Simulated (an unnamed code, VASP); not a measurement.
# Al27O: VASP beside the unnamed code

```
Al O
1.0
     8.59135    0.00000    0.00000
     0.00000    8.59135    0.00000
     0.00000    0.00000   17.05000
Al O
27 1
Direct
  0.00000 0.00000 0.05865
  0.33333 0.00000 0.05865
  0.66667 0.00000 0.05865
  0.00000 0.33333 0.05865
  0.33333 0.33333 0.05865
  0.66667 0.33333 0.05865
  0.00000 0.66667 0.05865
  0.33333 0.66667 0.05865
  0.66667 0.66667 0.05865
  0.16507 0.17124 0.16818
  0.49862 0.16894 0.16681
  0.83352 0.17102 0.16838
  0.16595 0.49907 0.16239
  0.50032 0.50369 0.16711
  0.83564 0.49925 0.16158
  0.16788 0.83368 0.16548
  0.49871 0.82966 0.17514
  0.83005 0.83273 0.16611
  0.99872 0.98580 0.28283
  0.26838 0.81391 0.32103
  0.50503 0.99851 0.32493
  0.97956 0.26824 0.34449
  0.30771 0.33155 0.29969
  0.67568 0.34461 0.28969
  0.99972 0.66175 0.27035
  0.49021 0.59301 0.33044
  0.72923 0.79727 0.32450
  0.49929 0.20385 0.28456
```

Alike in both runs: functional PBE; k mesh 1 × 1 × 1; occupations fermi-dirac, width 0.1 eV; no spin polarisation.

The unnamed code relaxed the structure, and its values are those at the end. VASP's run is a single point on that final structure, the one shown.

```csv
,VASP,unnamed code
version,VASP 6.6.1,unnamed code
potentials or method,"VASP PAW PBE potentials, release 64 (Al, O)","scalar-relativistic, plane waves, PAW"
plane-wave cutoff (eV),520,420
valence electrons in the cell,87,87
```

|  | VASP | unnamed code | unnamed code less VASP |
| --- | --- | --- | --- |
| rms of the force components (eV/Å) | 0.091 | 0.091 | -0.0001 |

The functional is the same, so the differences come from potentials, cutoffs and numerics.

Caveats: an odd number of electrons without spin polarisation forces a metal; a magnetic or distorted state may lie lower.

Run times:

- unnamed code: 129 s of wall time on 1 thread of an Arm Neoverse V1, started by `dft run input.yaml --threads 1 --pin off --max-ram 3072MiB --backend cpu --events-out ev --progress --plain --runs-dir out`.

Each time is that of a single run on a shared host, so it is rough. The unnamed code's time covers its whole relaxation, of 19 steps. The unnamed code was a development build.
